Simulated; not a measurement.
ZrSnO4 on the sites of the cubic fluorite structure (relaxed group P4/mmm) was relaxed with 3 functionals in a PAW code, cell and atoms free, the symmetry of the start kept (meshes: PBE 8×8×6, r2SCAN 6×6×4, PBEsol 6×6×4). Computed, not measured; no magnetism was allowed, and whether the structure is a known phase isn't checked.

The r2SCAN result:
```cif
data_structure
_symmetry_space_group_name_H-M 'P4/mmm'
_symmetry_Int_Tables_number 123
_cell_length_a 3.5953
_cell_length_b 3.5953
_cell_length_c 5.0864
_cell_angle_alpha 90.000
_cell_angle_beta 90.000
_cell_angle_gamma 90.000
_cell_volume 65.75
loop_
_atom_site_label
_atom_site_type_symbol
_atom_site_symmetry_multiplicity
_atom_site_Wyckoff_symbol
_atom_site_fract_x
_atom_site_fract_y
_atom_site_fract_z
_atom_site_occupancy
Sn1 Sn 1 a 0.00000 0.00000 0.00000 1
O1 O 4 i 0.00000 0.50000 0.75178 1
Zr1 Zr 1 d 0.50000 0.50000 0.50000 1
```

Space group P4/mmm (No. 123), tetragonal; a = 3.595 Å, c = 5.086 Å in the conventional setting, 10.96 Å³ an atom. Around Sn lie 8 O at 2.20 Å; around O lie 2 Sn at 2.20 Å and 2 Zr at 2.21 Å; around Zr lie 8 O at 2.21 Å.

(1) How does the cell change with PBE?

(2) How does the cell change with PBEsol?

(3) Held at the r2SCAN cell, what mean stress does PBE find, and does its sign point to its own minimum?

Answers

(1) a = 3.632 Å, c = 5.135 Å; the volume differs by +3.0 % from r2SCAN's. Sn is surrounded by 8 O at 2.22 Å; O is surrounded by 2 Zr at 2.22 Å and 2 Sn at 2.22 Å; Zr is surrounded by 8 O at 2.22 Å.

(2) a = 3.593 Å, c = 5.081 Å; the volume differs by -0.2 % from r2SCAN's. Sn is surrounded by 8 O at 2.20 Å; O is surrounded by 2 Sn at 2.20 Å and 2 Zr at 2.20 Å; Zr is surrounded by 8 O at 2.20 Å.

(3) Yes. PBE +6.60 GPa, and its relaxed volume is +3.0 % from r2SCAN's. Compression counts positive, so a positive stress asks for a larger cell.

Wall time of the runs with 6 atoms in the input: PBE band structure, 2 s; PBEsol relaxation, 5.4 s; r2SCAN relaxation, 7.9 s; PBE relaxation, 12 s. They ran on 4 threads of Intel Xeon Platinum 8488C (Sapphire Rapids). Launch command: `dft run input.yaml --threads 4 --pin off --max-ram 6451MiB --backend cpu --events-out ev --progress --plain --runs-dir out`. This isn't a like-for-like benchmark. The hosts were shared with other jobs. The program was a development build.
